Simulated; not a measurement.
Cu Kα1 powder pattern (kinematic, no thermal factors).
```json
{"2θ (°)": "10.18", "relative intensity": "6"}
{"2θ (°)": "14.29", "relative intensity": "1"}
{"2θ (°)": "14.54", "relative intensity": "12"}
{"2θ (°)": "23.80", "relative intensity": "1"}
{"2θ (°)": "29.31", "relative intensity": "39"}
{"2θ (°)": "29.80", "relative intensity": "4"}
{"2θ (°)": "31.45", "relative intensity": "100"}
{"2θ (°)": "31.68", "relative intensity": "2"}
{"2θ (°)": "37.02", "relative intensity": "1"}
{"2θ (°)": "37.61", "relative intensity": "3"}
{"2θ (°)": "37.91", "relative intensity": "19"}
{"2θ (°)": "39.49", "relative intensity": "1"}
{"2θ (°)": "43.71", "relative intensity": "17"}
{"2θ (°)": "43.84", "relative intensity": "16"}
{"2θ (°)": "44.61", "relative intensity": "5"}
{"2θ (°)": "46.30", "relative intensity": "1"}
{"2θ (°)": "46.42", "relative intensity": "1"}
{"2θ (°)": "47.25", "relative intensity": "2"}
{"2θ (°)": "48.62", "relative intensity": "40"}
{"2θ (°)": "52.29", "relative intensity": "2"}
{"2θ (°)": "52.67", "relative intensity": "1"}
{"2θ (°)": "53.50", "relative intensity": "14"}
{"2θ (°)": "53.61", "relative intensity": "13"}
{"2θ (°)": "59.00", "relative intensity": "1"}
{"2θ (°)": "60.80", "relative intensity": "2"}
{"2θ (°)": "63.63", "relative intensity": "10"}
{"2θ (°)": "64.23", "relative intensity": "3"}
{"2θ (°)": "64.33", "relative intensity": "3"}
{"2θ (°)": "66.22", "relative intensity": "2"}
{"2θ (°)": "69.87", "relative intensity": "1"}
{"2θ (°)": "70.77", "relative intensity": "1"}
{"2θ (°)": "71.57", "relative intensity": "11"}
{"2θ (°)": "72.61", "relative intensity": "9"}
{"2θ (°)": "72.80", "relative intensity": "8"}
{"2θ (°)": "72.86", "relative intensity": "1"}
{"2θ (°)": "76.42", "relative intensity": "2"}
{"2θ (°)": "76.60", "relative intensity": "2"}
{"2θ (°)": "77.71", "relative intensity": "8"}
{"2θ (°)": "77.83", "relative intensity": "2"}
{"2θ (°)": "77.92", "relative intensity": "2"}
{"2θ (°)": "78.47", "relative intensity": "1"}
{"2θ (°)": "81.02", "relative intensity": "3"}
{"2θ (°)": "81.53", "relative intensity": "1"}
{"2θ (°)": "83.87", "relative intensity": "8"}
{"2θ (°)": "84.05", "relative intensity": "7"}
{"2θ (°)": "84.28", "relative intensity": "1"}
{"2θ (°)": "86.16", "relative intensity": "1"}
```

The pattern is computed from a structure relaxed with the program, DFT PBE, scalar-relativistic, plane waves, PAW. No spin polarisation. Its elements are Ge, Se, Sn.

Give the structure.

SnGe2Se3.
Space group Cmcm (No. 63). a = 12.382 Å, b = 12.178 Å, c = 4.139 Å, α = 90.00°, β = 90.00°, γ = 90.00°
| atom | site | symmetry | x | y | z |
| --- | --- | --- | --- | --- | --- |
| Sn | 4c | m2m | 0.5000 | 0.6260 | 0.7500 |
| Ge | 8g | ..m | 0.3389 | 0.1546 | 0.7500 |
| Se | 8g | ..m | 0.8232 | 0.8614 | 0.7500 |
| Se | 4c | m2m | 0.5000 | 0.8504 | 0.7500 |

A pattern alone doesn't exclude other cells with like lines; this is the one computed.

The structure comes from a generated guess; another structure or a mixture of phases may lie lower. No dispersion correction is applied, so the spacing between layers, chains or molecules is poorly fixed.

Wall-clock times with 12 atoms in the input, where recorded: PBE cell relaxation, 2 min; PBE single point, 5.2 min. They ran on one thread of AMD EPYC 7R43 (Zen 3). Launch command: `dft run input.yaml --threads 1 --pin off --max-ram 2560MiB --backend cpu --events-out ev --progress --plain --runs-dir out`. This isn't a like-for-like benchmark. The hosts were shared with other jobs. The program was a development build.
